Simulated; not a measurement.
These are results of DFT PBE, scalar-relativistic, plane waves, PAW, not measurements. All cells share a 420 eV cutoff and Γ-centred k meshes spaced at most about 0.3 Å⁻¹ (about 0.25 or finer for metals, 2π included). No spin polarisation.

Temperature and zero-point effects are left out.

Problem. Order these relaxed structures of Hf2Sc3N by energy, lowest first, with the energy over the lowest of them.
A.

```
Hf Sc N
1.0
     2.32064   -5.91157    0.00000
     2.32064    5.91157    0.00000
     0.00000    0.00000    5.42026
Hf Sc N
2 3 1
Direct
  0.50000 0.00000 0.50000
  0.00000 0.50000 0.50000
  0.62279 0.37721 0.00000
  0.37721 0.62279 0.00000
  0.50000 0.50000 0.50000
  0.00000 0.00000 0.00000
```

B.

```
Hf Sc N
1.0
     5.10992    0.00000    0.00000
    -2.55496    4.42532    0.00000
     0.00000    0.00000    8.95274
Hf Sc N
2 3 1
Direct
  0.00000 0.00000 0.78867
  0.00000 0.00000 0.21133
  0.33333 0.66667 0.50000
  0.66667 0.33333 0.50000
  0.00000 0.00000 0.50000
  0.00000 0.00000 0.00000
```

Solution. B (0 meV/atom), A (342 meV/atom). Forms: B P6/mmm; A Cmmm. Counting Hf or Sc atoms around N (for each partner element, those within 1.25 times its shortest distance or 1.15 times the sum of covalent radii, where it is the nearest in units of that sum or under 1.3): B has N 2; A has N 4. Both come from invented guesses. The lowest form computed isn't among them: it has space group P4mm (No. 99), 26.9 Å³/atom and lies 0.48 eV/atom below the best shown. Even the lowest of the cells shown lies +0.94 eV/atom against the elements.

Spin–orbit coupling, which can matter for Hf, is left out. Cells relaxed within their symmetry can be saddle points. Some structure types and database cells were kept out of the candidates from the start, so a known form may be missing.
